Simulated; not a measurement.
## Hf5H2, before and after

This trial cell of Hf5H2 was written down by chemical analogy (P-3m1, No. 164). Its size is a guess.

POSCAR.start

```
Hf H
1.0
     3.15000    0.00000    0.00000
    -1.57500    2.72798    0.00000
     0.00000    0.00000   12.60000
Hf H
5 2
Direct
  0.66667 0.33333 0.40000
  0.33333 0.66667 0.60000
  0.00000 0.00000 0.00000
  0.66667 0.33333 0.80000
  0.33333 0.66667 0.20000
  0.66667 0.33333 0.55000
  0.33333 0.66667 0.45000
```

These are results of DFT PBE, scalar-relativistic, plane waves, PAW, not measurements. Cutoff 420 eV, Gaussian smearing, Γ-centred meshes. Cell and atoms relax first on a coarse mesh, the cell is then made exact in the group found at 0.06 to 0.08 Å, and last on a converged mesh; the steps can't lower the symmetry of their start. No spin polarisation.

POSCAR.end

```
Hf H
1.0
     3.20470    0.00000    0.00000
    -1.60235    2.77535    0.00000
     0.00000    0.00000   13.25154
Hf H
5 2
Direct
  0.66667 0.33333 0.38726
  0.33333 0.66667 0.61274
  0.00000 0.00000 0.00000
  0.66667 0.33333 0.80657
  0.33333 0.66667 0.19343
  0.66667 0.33333 0.54472
  0.33333 0.66667 0.45528
```

The symmetry stays P-3m1 (No. 164). The volume per atom grows by 8.9 %, from 15.5 to 16.8 Å³. The shortest distance goes from 1.89 Å (Hf–H) to 2.06 Å (Hf–H).

- Volume per atom: 16.84 Å³
- Density: 12.60 g/cm³
- Energy over the elements: −0.14 eV/atom
- Gap on the 12×12×4 mesh of the 7-atom cell: 0 eV (a metal)

Energies over the elements count from the elements' standard structures at the same level (H₂ as a molecule), with no fitted energy shifts.

The last run used Gaussian smearing of 0.10 eV. Spin–orbit coupling, which can matter for Hf, is left out. With hydrogen, zero-point motion can shift formation energies by some tens of meV/atom. A later test with randomly moved atoms came back to the same energy, though modes that don't fit the test's cell weren't probed. Another cell of the same search, in P-3m1, lies 20 meV/atom lower, so this cell isn't the stable form at this level.

Timing: 3 of the runs behind this (PBE cell relaxation; inputs of 7 atoms) took 26 s to 2.2 min of wall time each, on one thread of Intel Xeon 6975P-C (Granite Rapids). Launch command: `dft run input.yaml --threads 1 --pin off --max-ram 2560MiB --backend cpu --events-out ev --progress --plain --runs-dir out`. The hosts were shared, so the times are rough. The program was a development build.
